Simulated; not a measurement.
The elements of this relaxed trial crystal are hidden behind letters.

```
lattice vectors (Å)
   4.6162    0.0000    0.0000
  -2.3081    3.9978    0.0000
   0.0000    0.0000    6.0323
fractional positions
X 0.6667 0.3333 0.2538
X 0.6667 0.3333 0.7462
X 0.0000 0.0000 0.0000
Z 0.0000 0.0000 0.5000
Q 0.3333 0.6667 0.0000
```

Theory: DFT PBE, scalar-relativistic, plane waves, PAW. Plane waves to 420 eV, a 12×12×6 mesh through Γ for the 5-atom cell and 0.10 eV Gaussian smearing; no spin polarisation.

* Space group: P-6m2 (No. 187)
* Conventional cell: a = 4.616 Å, c = 6.032 Å
* Volume per atom: 22.26 Å³
* Density: 9.06 g/cm³
* Energy over the elements: +0.17 eV/atom
* Gap on the 12×12×6 mesh of the 5-atom cell: 0 eV (a metal)

Energies are uncorrected and count from the elements' standard states at the same level.

Task: X is a d-block element of period 5, Z is a p-block element of period 6 and Q is a p-block element of period 4. Which elements are they?

Result: X = Ag, Z = Bi, Q = As, so the formula is Ag3BiAs. Density times volume gives a mean mass of 9.06 × 22.26/1.6605 = 121.5 u per atom, and this set has 121.5 u. Around Ag on a site of symmetry 3m lie 5 Ag at 2.97–3.07 Å, 3 Bi at 3.05 Å and 3 As at 3.07 Å; Bi has 8 Ag at 3.02–3.05 Å; around As lie 3 Ag at 2.67 Å and 6 Ag at 3.07 Å; 1 more site not described. Other sets within the hints have nearly the same mass, so mass alone doesn't settle it; this one was computed.

Spin–orbit coupling, which can matter for Bi, is left out. The cell is a metal run without spin; a magnetic state may lie lower. A structure relaxed within its symmetry needn't be a true minimum. Another cell of the same search, in I4mm, lies 55 meV/atom lower, so this cell isn't the stable form at this level.

Timing: 3 of the runs behind this (PBE cell relaxation; inputs of 5 atoms) needed 8.6 to 91 s of wall time each, on one thread of AMD EPYC 9R45 (Zen 5). Launch command: `dft run input.yaml --threads 1 --pin off --max-ram 2560MiB --backend cpu --events-out ev --progress --plain --runs-dir out`. The hosts were shared with other jobs. The program was a development build.
